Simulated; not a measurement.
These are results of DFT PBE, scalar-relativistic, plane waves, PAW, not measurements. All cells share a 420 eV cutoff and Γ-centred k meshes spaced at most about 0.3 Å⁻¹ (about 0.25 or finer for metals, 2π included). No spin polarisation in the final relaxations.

These are static total energies at zero pressure. All come from trial cells, and lower structures may exist.

Problem. Order these relaxed structures of BiSbSe3 by energy, lowest first, with the energy over the lowest of them.
A.

```cif
data_structure
_symmetry_space_group_name_H-M 'Pm-3m'
_symmetry_Int_Tables_number 221
_cell_length_a 5.2922
_cell_length_b 5.2922
_cell_length_c 5.2922
_cell_angle_alpha 90.000
_cell_angle_beta 90.000
_cell_angle_gamma 90.000
_cell_volume 148.22
loop_
_atom_site_label
_atom_site_type_symbol
_atom_site_symmetry_multiplicity
_atom_site_Wyckoff_symbol
_atom_site_fract_x
_atom_site_fract_y
_atom_site_fract_z
_atom_site_occupancy
Sb1 Sb 1 b 0.50000 0.50000 0.50000 1
Bi1 Bi 1 a 0.00000 0.00000 0.00000 1
Se1 Se 3 c 0.00000 0.50000 0.50000 1
```

B.

```cif
data_structure
_symmetry_space_group_name_H-M 'P-6m2'
_symmetry_Int_Tables_number 187
_cell_length_a 5.0595
_cell_length_b 5.0595
_cell_length_c 6.0622
_cell_angle_alpha 90.000
_cell_angle_beta 90.000
_cell_angle_gamma 120.000
_cell_volume 134.39
loop_
_atom_site_label
_atom_site_type_symbol
_atom_site_symmetry_multiplicity
_atom_site_Wyckoff_symbol
_atom_site_fract_x
_atom_site_fract_y
_atom_site_fract_z
_atom_site_occupancy
Sb1 Sb 1 a 0.00000 0.00000 0.00000 1
Bi1 Bi 1 f 0.66667 0.33333 0.50000 1
Se1 Se 2 h 0.33333 0.66667 0.78267 1
Se2 Se 1 b 0.00000 0.00000 0.50000 1
```

C.

```cif
data_structure
_symmetry_space_group_name_H-M 'R32:H'
_symmetry_Int_Tables_number 155
_cell_length_a 7.1863
_cell_length_b 7.1863
_cell_length_c 11.4373
_cell_angle_alpha 90.000
_cell_angle_beta 90.000
_cell_angle_gamma 120.000
_cell_volume 511.52
loop_
_atom_site_label
_atom_site_type_symbol
_atom_site_symmetry_multiplicity
_atom_site_Wyckoff_symbol
_atom_site_fract_x
_atom_site_fract_y
_atom_site_fract_z
_atom_site_occupancy
Sb1 Sb 3 b 0.33333 0.66667 0.16667 1
Bi1 Bi 3 a 0.00000 0.00000 0.00000 1
Se1 Se 9 e 0.33333 0.03725 0.16667 1
```

D.

```cif
data_structure
_symmetry_space_group_name_H-M 'P4/mmm'
_symmetry_Int_Tables_number 123
_cell_length_a 4.0881
_cell_length_b 4.0881
_cell_length_c 10.6525
_cell_angle_alpha 90.000
_cell_angle_beta 90.000
_cell_angle_gamma 90.000
_cell_volume 178.03
loop_
_atom_site_label
_atom_site_type_symbol
_atom_site_symmetry_multiplicity
_atom_site_Wyckoff_symbol
_atom_site_fract_x
_atom_site_fract_y
_atom_site_fract_z
_atom_site_occupancy
Sb1 Sb 1 a 0.00000 0.00000 0.00000 1
Bi1 Bi 1 b 0.00000 0.00000 0.50000 1
Se1 Se 1 c 0.50000 0.50000 0.00000 1
Se2 Se 2 g 0.00000 0.00000 0.74475 1
```

Solution. C (0 meV/atom), B (166 meV/atom), D (210 meV/atom), A (241 meV/atom). Forms: C R32; B P-6m2; D P4/mmm; A cubic perovskite type, Pm-3m. Counting Sb or Se atoms around Bi (for each partner element, those within 1.25 times its shortest distance or 1.15 times the sum of covalent radii, where it is the nearest in units of that sum or under 1.3; a plus sign parts groups by distance over the sum of covalent radii; the shortest distance is added where it exceeds 1.18 times the sum of covalent radii): C has Bi 6; B has Bi 3+6; D has Bi 2; A has Bi 12 from 3.7 Å. B holds Se–Se pairs (shortest 2.64 Å) (bonds between like non-metal atoms; other contacts aren't counted). Even the lowest lies +0.07 eV/atom against the elements.

Spin–orbit coupling, which can matter for Bi and Sb, is left out. Cells relaxed within their symmetry can be saddle points. Some candidate types were left out of the draw beforehand, so a known form may be missing.

Cost: 4 of the runs behind this (PBE cell relaxation; inputs of 5 atoms) took 57 s to 6.5 min of wall time each, on one thread of Intel Xeon Platinum 8488C (Sapphire Rapids). Launch command: `dft run input.yaml --threads 1 --pin off --max-ram 2560MiB --backend cpu --events-out ev --progress --plain --runs-dir out`. The hosts were shared, and the program was a development build.
